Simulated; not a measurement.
Method: DFT PBE, scalar-relativistic, plane waves, PAW. All cells share a 420 eV cutoff and Γ-centred k meshes spaced at most about 0.3 Å⁻¹ (about 0.25 or finer for metals, 2π included). No spin polarisation.

These are static total energies at zero pressure.

Compare these two cells of Ti₂WC₃, each relaxed at this level.

1.

Space group P-6m2 (No. 187). a = 2.986 Å, b = 2.986 Å, c = 8.303 Å, α = 90.00°, β = 90.00°, γ = 120.00°
| atom | site | symmetry | x | y | z |
| --- | --- | --- | --- | --- | --- |
| Ti | 2g | 3m. | 0.0000 | 0.0000 | 0.8368 |
| W | 1b | -6m2 | 0.0000 | 0.0000 | 0.5000 |
| C | 1e | -6m2 | 0.6667 | 0.3333 | 0.0000 |
| C | 2i | 3m. | 0.6667 | 0.3333 | 0.3379 |

2.

Space group P-62m (No. 189). a = 5.181 Å, b = 5.181 Å, c = 2.776 Å, α = 90.00°, β = 90.00°, γ = 120.00°
```json
{"atom": "Ti", "site": "2c", "symmetry": "-6..", "x": "0.6667", "y": "0.3333", "z": "0.0000"}
{"atom": "W", "site": "1a", "symmetry": "-62m", "x": "0.0000", "y": "0.0000", "z": "0.0000"}
{"atom": "C", "site": "3g", "symmetry": "m2m", "x": "0.0000", "y": "0.6804", "z": "0.5000"}
```

Problem. Which placement of the atoms is lower in energy, and by how much?

Solution. Cell 1 is lower, by 52 meV/atom. The two share one framework of sites and differ in which element sits where. Cell 1 has Ti and W ordered on tungsten carbide sites, space group P-6m2 (No. 187), 10.7 Å³/atom and no gap on its mesh; cell 2 has Ti and W ordered on tungsten carbide sites, space group P-62m (No. 189), 10.8 Å³/atom and no gap. Counting C atoms around Ti and W (those within 1.25 times the shortest such distance or 1.15 times the sum of covalent radii), cell 1 and cell 2 both have Ti 6, W 6. In cell 1, Ti has 6 C at 2.19–2.25 Å, 1 Ti at 2.71 Å and 1 W at 2.80 Å; W is surrounded by 6 C at 2.19 Å and 2 Ti at 2.80 Å; around C on a site of symmetry -6m2 lie 6 Ti at 2.19 Å; 1 more site not described. In cell 2, Ti is surrounded by 6 C at 2.24 Å, 2 Ti at 2.78 Å, 3 Ti at 2.99 Å and 3 W at 2.99 Å; W is surrounded by 6 C at 2.16 Å, 2 W at 2.78 Å and 6 Ti at 2.99 Å; around C lie 2 W at 2.16 Å and 4 Ti at 2.24 Å. Both come from invented guesses. The lowest form computed isn't among them: it has Ti and W ordered on rock salt sites, space group P-3m1 (No. 164), 10.2 Å³/atom and lies 0.43 eV/atom below the best shown.

Spin–orbit coupling, which can matter for W, is left out. Cells relaxed within their symmetry can be saddle points.
